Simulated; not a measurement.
Zincblende MgSe, relaxed with r2SCAN: 4 runs in a PAW code, each a calculation of independent-particle optics. Space group F-43m (No. 216), cubic; a = 5.947 Å in the conventional setting, 26.29 Å³ an atom. Mg is surrounded by 4 Se at 2.58 Å; Se is surrounded by 4 Mg at 2.58 Å. These are computed values for a spin-unpolarised cell that may be hypothetical; none is a measurement.

```
Mg Se
1.0
     0.00000    2.97354    2.97354
     2.97354    0.00000    2.97354
     2.97354    2.97354    0.00000
Mg Se
1 1
Direct
  0.00000 0.00000 0.00000
  0.25000 0.25000 0.25000
```

On meshes this coarse, single peaks can be features of the mesh. No local fields, no excitons; the zone sum runs over the cells of the mesh, and ε∞ includes the bands left out of the spectrum. Up to four peaks are listed, those above 15 % of the tallest and inside the complete range; the four can differ from row to row. Rows marked drawn have settings drawn at random (some not listed).

```json
{"functional": "PBE", "k mesh": "6×6×6", "broadening (eV)": "0.1", "scissors (eV)": "0.00", "range (eV)": "0–15", "settings": "chosen", "direct gap on the mesh before scissors (eV)": "2.65", "ε∞ xx": "5.09", "ε∞ yy": "5.09", "ε∞ zz": "5.09", "complete up to (eV)": "15.0", "tallest peaks of mean ε₂ (eV)": "5.50 6.65 7.10 7.55"}
{"functional": "r2SCAN", "k mesh": "6×6×6", "broadening (eV)": "0.1", "scissors (eV)": "0.00", "range (eV)": "0–15", "settings": "chosen", "direct gap on the mesh before scissors (eV)": "3.33", "ε∞ xx": "4.48", "ε∞ yy": "4.48", "ε∞ zz": "4.48", "complete up to (eV)": "15.0", "tallest peaks of mean ε₂ (eV)": "6.05 7.25 7.65 8.20"}
{"functional": "PBE", "k mesh": "6×6×6", "broadening (eV)": "0.1", "scissors (eV)": "0.98 (to HSE06)", "range (eV)": "0–15", "settings": "chosen", "direct gap on the mesh before scissors (eV)": "2.65", "ε∞ xx": "4.52", "ε∞ yy": "4.52", "ε∞ zz": "4.52", "complete up to (eV)": "15.0", "tallest peaks of mean ε₂ (eV)": "6.45 7.65 8.10 8.55"}
{"functional": "r2SCAN", "k mesh": "4×4×4", "broadening (eV)": "0.03", "scissors (eV)": "0.00", "range (eV)": "2–10", "settings": "drawn", "direct gap on the mesh before scissors (eV)": "3.33", "ε∞ xx": "4.48", "ε∞ yy": "4.48", "ε∞ zz": "4.48", "complete up to (eV)": "10.0", "tallest peaks of mean ε₂ (eV)": "6.10 7.20 7.65 8.20"}
```

Spin-orbit coupling is left out.

Time and hardware: 4 timed runs behind this (inputs of 2 atoms) took 4 to 7.3 s of wall time each, on 4 threads of Arm Neoverse V1. Launch command: `dft run input.yaml --threads 4 --pin off --max-ram 3686MiB --backend cpu --events-out ev --progress --plain --runs-dir out`. The hosts were shared with other jobs. The program was a development build.
